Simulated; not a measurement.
# SrO: pressure and energy above given cell against volume ratio

Plane-wave density functional theory, PAW datasets, Gaussian smearing 0.05 eV: equation of state, the given cell scaled in volume with shape and atoms relaxed at each volume. The results are calculated, by an electronic-structure code.

The cell before it is scaled or strained (space group P-6m2, No. 187):
```
SrO
1.0
      3.4780     0.0000     0.0000
     -1.7390     3.0121     0.0000
      0.0000     0.0000     3.1580
Sr O
1 1
Direct
  0.00000 0.00000 0.00000
  0.66670 0.33330 0.50000
```

Settings of every row: paw set soft_2; functional PBEsol; spin treatment none; moment partition spheres; spin axis none; wave cutoff 420 eV; k mesh 10x10x10; symmetry use detected.

Atom hubbard u: 0 on all atoms.

Limits: the cell comes from a prototype or a list of computed structures and needn't be the stable phase.

```csv
row,volume ratio,V (Å³/atom),pressure (GPa),energy above given cell (meV per atom)
1,0.96,15.88,3.903,7.81
2,0.98,16.211,1.849,1.9
3,1,16.542,0.003,0
4,1.02,16.873,?,?
5,1.04,17.203,-3.149,6.75
```

Question: what pressure and energy above given cell should row 4 give?

Worked fit of pressure. Take u = (V_r/V)^(2/3) − 1 with V_r = 16.377 Å³ an atom, which is twice the finite (Eulerian) strain; such expansions in the strain, on which the Birch-Murnaghan equation of state is built, carry the rest volume and the bulk modulus. The shown rows have u = 0.02076, 0.00682, -0.00666, -0.03227. Least squares give pressure = 0.8988 + 137.142 × u + 363.08 × u² GPa; a straight line predicts inner rows, each left out in turn, worse (root mean square 0.16 against 0.0039 GPa). The rows lie off it by 0.001, -0.002, 0.001, 0.000. The pressure vanishes at u = -0.0067, or V = 16.54 Å³ an atom, and there the bulk modulus with shape and atoms relaxed is B = −V dP/dV = (2/3)(1 + u) dP/du = 87.6 GPa. The withheld row has u = -0.01969, so the fit gives 0.8988 + 137.142 × (-0.01969) + 363.08 × (-0.01969)² = -1.661 GPa.

The calculation gave -1.658 GPa. The fit lies 0.003 GPa (0.043 % of the column's range) below it; its largest miss of a shown row is 0.002 GPa.

Worked fit of energy above given cell. Take u = (V_r/V)^(2/3) − 1 with V_r = 16.377 Å³ an atom, which is twice the finite (Eulerian) strain; such expansions in the strain, on which the Birch-Murnaghan equation of state is built, carry the rest volume and the bulk modulus. The shown rows have u = 0.02076, 0.00682, -0.00666, -0.03227. Least squares give energy above given cell = 0.469 + 139.01 × u + 10339.2 × u² meV per atom; a straight line predicts inner rows, each left out in turn, worse (root mean square 4.5 against 0.0043 meV per atom). All shown rows lie on it to the printed digit. Its lowest point lies at u = -0.0067, or V = 16.54 Å³ an atom, and the curvature there gives the bulk modulus with shape and atoms relaxed, B = (4/9)(1 + u)² E″(u)/V = 87.8 GPa. The withheld row has u = -0.01969, so the fit gives 0.469 + 139.01 × (-0.01969) + 10339.2 × (-0.01969)² = 1.74 meV per atom.

The calculation gave 1.77 meV per atom. The fit lies 0.03 meV per atom (1.7 % of the value, 0.38 % of the column's range) below it; its largest miss of a shown row is 0.00 meV per atom.

Wall time of the runs with 2 atoms in the input, where recorded: PBEsol fixed-volume relaxation (4 runs), 7.3 to 8.2 s each; PBEsol single point, 8.9 s. They ran on 4 threads (processor not recorded). The times give a sense of scale, and aren't a controlled comparison. The program was a development build.
